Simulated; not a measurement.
# Yb: which structure wins at one pressure

Which of fcc, bcc, hcp, dhcp has the lowest enthalpy for Yb at one common pressure? Methods of the runs shown: LAPW. Companion runs by PAW are cited.

Computed with an electronic-structure code (DFT, PBE, all-electron LAPW, scalar-relativistic, unless a step's input says otherwise).

## 1. The starting structure

Symmetry: Fm-3m, No. 225, cubic system. The conventional cell has a = 4.406 Å, b = 4.406 Å, c = 4.406 Å, α = 90.00°, β = 90.00°, γ = 90.00°. Around Yb (site symmetry m-3m) lie 12 Yb at 3.12 Å.

Coordinates:

```xyz
1
Lattice="0.0000 2.2030 2.2030 2.2030 0.0000 2.2030 2.2030 2.2030 0.0000" Properties=species:S:1:pos:R:3 pbc="T T T"
Yb    0.0000    0.0000    0.0000
```

## 2. Fcc relaxed under pressure, LAPW

Input file input.yaml:

```yaml
crystal:
  lattice:
    - [0.0, 2.2030424834, 2.2030424834]
    - [2.2030424834, 0.0, 2.2030424834]
    - [2.2030424834, 2.2030424834, 0.0]
  atoms:
    - { symbol: Yb, position: [0.0, 0.0, 0.0] }
kpoints:
  mp_grid: { grid: [15, 15, 15] }
scf:
  occupations: { method: fermi_dirac, width: 0.05 }
hamiltonian:
  xc: pbe
  pseudopotentials: { kind: all_electron, lapw: { basis_error: 0.0005 } }
output:
  forces: true
  stress: true
  eigenvalues: true
relax:
  f_tol: 0.005
  max_steps: 12
  cell: { p_target: 23.0, stress_tol: 0.03 }
```

On the command line:

```bash
dft run input.yaml --threads 2 --pin off --max-ram 7168MiB --backend cpu --events-out ev --progress --plain --runs-dir out
```

The runs that follow: Bcc relaxed under pressure, LAPW; Hcp relaxed under pressure, LAPW; Dhcp at the cell that PAW relaxed, LAPW.

**Question.** What will these runs give? Wanted: pressure; lowest (for each run or level that gives them).

As calculated:

| quantity | value |
| --- | --- |
| pressure | 23 GPa |
| lowest (LAPW) | bcc, 17.1 meV/atom under hcp |
| lowest (PAW) | bcc, 17.1 meV/atom under hcp |

**Reading.** By LAPW the order is bcc < hcp < dhcp < fcc. By PAW the order is bcc < hcp < dhcp < fcc. The methods agree on the lowest phase. Only these structures were tried, with electrons smeared by 0.05 eV and without vibrations, so the true ground state may be another. The k meshes differ between phases and weren't tested, which can move differences by some meV. Spin-orbit coupling is left out, though the cell holds Yb; in elements this heavy it can shift bands and gaps by tenths of an eV.

**Sources of the measured values.**

The values below are for the bulk metal and come from reference works; they serve as general checks rather than fine tests. The cubic lattice constant is 5.4848 Å at 297 K [1] and 5.481 Å at room temperature [2], a difference of 0.004 Å. Thermal expansion makes the room-temperature cell larger than a static one by roughly 0.03 Å, far more than that difference. The density is given as 6.972 g/cm³ [3], 6.977 g/cm³ [4] and 6.98 g/cm³ [5], in keeping with these cells.

The enthalpy of atomization at 298 K is 152.009 kJ/mol [7] or 152.1 kJ/mol [10]. The standard entropy at 298 K is 59.831 J/(mol K) [7], 59.9 J/(mol K) [8] or 14.31 cal/(mol K) [6]; in common units the three agree within 0.1 J/(mol K). The first carries the label alpha [7], a name now usually kept for the hexagonal low-temperature form, but the cubic form is the stable one at 298 K, so the value probably belongs to it. The heat capacity at constant pressure is 6.39 cal/(mol K) at 298.15 K [6]. The change from the β phase to the body-centred cubic γ phase, which takes place on heating to roughly 800 °C, absorbs 1.75 kJ/mol [8].

Two sublimation enthalpies need care. The value of 36.479 kcal/mol at 0 K [6] probably belongs to the hexagonal phase, which is stable at low temperature, although it lies within 1 kJ/mol of the atomization enthalpies above. The value of 155.6 kJ/mol [9] is about 3.5 kJ/mol higher than the atomization enthalpies above; the compilations differ here, and the choice between them stays open.

Sources

[1] a printed reference work, on crystal structure data of rare earth metals
[2] a printed reference work, on close-packed crystal structures of the elements
[3] a printed reference work, on nodularising agents and rare earths for cast iron
[4] a printed reference work, on physical and magnetic constants of rare-earth metals
[5] a printed reference work, on magnetic properties of rare earth metals
[6] a printed reference work, on thermochemical properties of inorganic compounds and elements
[7] a printed reference work, on thermochemical data of inorganic substances
[8] a printed reference work, on thermodynamic properties of rare-earth metals
[9] a printed reference work, on thermodynamic data of lanthanide elements and compounds
[10] a printed reference work, on atomization energies and heats of formation in teaching

Timing: 10 timed runs behind this took 0.78 to 47 s of wall time each (median 11 s), on 2 threads of Intel Xeon 6975P-C (Granite Rapids). The hosts were shared, so the times are rough. The program was a development build.
